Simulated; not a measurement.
RhBr2F: from a guess to a relaxed structure

Method: DFT PBE, scalar-relativistic, plane waves, PAW. Cutoff 420 eV, Gaussian smearing, Γ-centred meshes. Cell and atoms relax first on a coarse mesh, the cell is then made exact in the group found at 0.06 to 0.08 Å, and last on a converged mesh; the steps can't lower the symmetry of their start. Collinear spin, starting moments Rh 1.0 μB; the moments died out early, so the last step has no spin.

Recipe of this trial structure of RhBr2F: species swapped into a database cell of LiMnO2 (C2/m, No. 12), with F on the Li sites, Rh on the Mn sites and Br on the O sites. Its size is a rough estimate.

```cif
data_structure
_symmetry_space_group_name_H-M 'C2/m'
_symmetry_Int_Tables_number 12
_cell_length_a 7.0946
_cell_length_b 3.6640
_cell_length_c 6.9864
_cell_angle_alpha 90.000
_cell_angle_beta 116.226
_cell_angle_gamma 90.000
_cell_volume 162.91
loop_
_atom_site_label
_atom_site_type_symbol
_atom_site_symmetry_multiplicity
_atom_site_Wyckoff_symbol
_atom_site_fract_x
_atom_site_fract_y
_atom_site_fract_z
_atom_site_occupancy
Rh1 Rh 2 a 0.00000 0.00000 0.00000 1
Br1 Br 4 i 0.72637 0.00000 0.23377 1
F1 F 2 d 0.00000 0.50000 0.50000 1
```

Formation energies are uncorrected and refer to the elements' standard structures at the same level (F₂ as a molecule). The references include crystalline Br.

**Question.** Where does the relaxation end?

**Answer.** The symmetry goes from C2/m (No. 12) to R-3m (No. 166). The volume per atom shrinks by 10.9 %, from 20.4 to 18.2 Å³. The shortest distance goes from 2.51 Å (Rh–Br) to 2.52 Å (Rh–Br). The end is written in a standard setting, so origin, axes and order of atoms can differ from the start's. Conventional cell: a = 3.706 Å, c = 18.313 Å. Around Rh lie 6 Br at 2.52 Å; around Br lie 3 Rh at 2.52 Å and 3 F at 2.74 Å; F is surrounded by 6 Br at 2.74 Å (long contacts).

Space group R-3m:H (No. 166). a = 3.706 Å, b = 3.706 Å, c = 18.313 Å, α = 90.00°, β = 90.00°, γ = 120.00°
| atom | site | symmetry | x | y | z |
| --- | --- | --- | --- | --- | --- |
| Rh | 3a | -3m | 0.0000 | 0.0000 | 0.0000 |
| Br | 6c | 3m | 0.0000 | 0.0000 | 0.7398 |
| F | 3b | -3m | 0.6667 | 0.3333 | 0.8333 |

**Question.** How does it come out in energy, and is it a metal?

**Answer.** The energy over the elements is −0.512 eV/atom. The gap on the 12×12×12 mesh of the 4-atom cell is 0.97 eV.

The last run used Gaussian smearing of 0.02 eV. Kohn–Sham gaps at this level usually fall short of measured ones. The reference form of Br is held partly by dispersion forces, which this level lacks. Symmetry constrained the relaxation, so the result can be a saddle point. Another cell of the same search, in P-1, lies 222 meV/atom lower, so this cell isn't the stable form at this level.

Timing: 3 of the runs behind this (PBE cell relaxation; inputs of 4 to 8 atoms) needed 27 s to 2.8 min of wall time each, on 1 to 4 threads of Arm Neoverse V1. Launch command of the longest: `dft run input.yaml --threads 4 --pin off --max-ram 10240MiB --backend cpu --events-out ev --progress --plain --runs-dir out`. The hosts were shared, and the program was a development build.
